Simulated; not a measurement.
Method: DFT PBE, scalar-relativistic, plane waves, PAW, and for the lanthanide a 4f-in-core norm-conserving potential. All cells share a 690 eV cutoff and Γ-centred k meshes spaced at most about 0.3 Å⁻¹ (about 0.25 or finer for metals, 2π included). No spin polarisation in the final relaxations.

Temperature and zero-point effects are left out. All come from trial cells, and lower structures may exist.

Question: Which of these relaxed structures of Tb₂Cl₃ is the lowest in energy?
A.

```xyz
5
Lattice="4.5538 0.0000 0.0000 0.0000 4.5538 0.0000 0.0000 0.0000 6.5027" Properties=species:S:1:pos:R:3 pbc="T T T"
Tb    2.2769    2.2769    4.2243
Tb    2.2769    2.2769    0.9499
Cl    2.2769    0.0000    5.8516
Cl    0.0000    2.2769    5.8516
Cl    0.0000    0.0000    2.6479
```

B.

```xyz
5
Lattice="5.3317 0.0000 0.0000 0.0000 5.3317 0.0000 0.0000 0.0000 5.3317" Properties=species:S:1:pos:R:3 pbc="T T T"
Tb    2.6659    2.6659    2.6659
Tb    0.0000    0.0000    0.0000
Cl    0.0000    2.6659    2.6659
Cl    2.6659    0.0000    2.6659
Cl    2.6659    2.6659    0.0000
```

C.

```xyz
5
Lattice="4.4614 2.5758 4.3090 -4.4614 2.5758 4.3090 0.0000 -5.1516 4.3090" Properties=species:S:1:pos:R:3 pbc="T T T"
Tb    0.0000    0.0000   11.2723
Tb    0.0000    0.0000    1.6546
Cl   -2.2307    1.2879    2.1545
Cl    0.0000   -2.5758    2.1545
Cl    2.2307    1.2879    2.1545
```

D.

```xyz
5
Lattice="-1.9435 1.9435 7.7651 1.9435 -1.9435 7.7651 1.9435 1.9435 -7.7651" Properties=species:S:1:pos:R:3 pbc="T T T"
Tb    0.0000    0.0000    5.0630
Tb    0.0000    0.0000   10.4673
Cl    0.0000    0.0000   13.3820
Cl    0.0000    0.0000    2.1482
Cl    0.0000    0.0000    7.7651
```

Answer: D. It has space group I4/mmm (No. 139); the next, C, with space group R-3m (No. 166), lies 0.33 eV/atom higher. Counting Cl atoms around Tb (those within 1.25 times the shortest such distance or 1.15 times the sum of covalent radii, 1.27 where that leaves under three), the lowest has Tb 6 and the next has Tb 3.

In I4/mmm, R-3m, P4mm, Pm-3m an odd number of valence electrons (the lanthanide is held trivalent, its 4f shell in the core) allows no gap without spin; another valence of the lanthanide, a larger cell or a magnetic state could open one. A magnetic state wasn't ruled out in cells without spin, among them R-3m, Pm-3m. Cells relaxed within their symmetry can be saddle points. Some structure types and database cells were kept out of the candidates from the start, so a known form may be missing.

The lanthanide is trivalent by construction, without f bands, f moments or other valences.

Time and hardware: 4 of the runs behind this (PBE cell relaxation; inputs of 5 atoms) took 70 s to 11 min of wall time each, on one thread of Intel Xeon at 2.7 GHz. Launch command: `dft run input.yaml --threads 1 --pin off --max-ram 2560MiB --backend cpu --events-out ev --progress --plain --runs-dir out`. The hosts were shared with other jobs. The program was a development build.
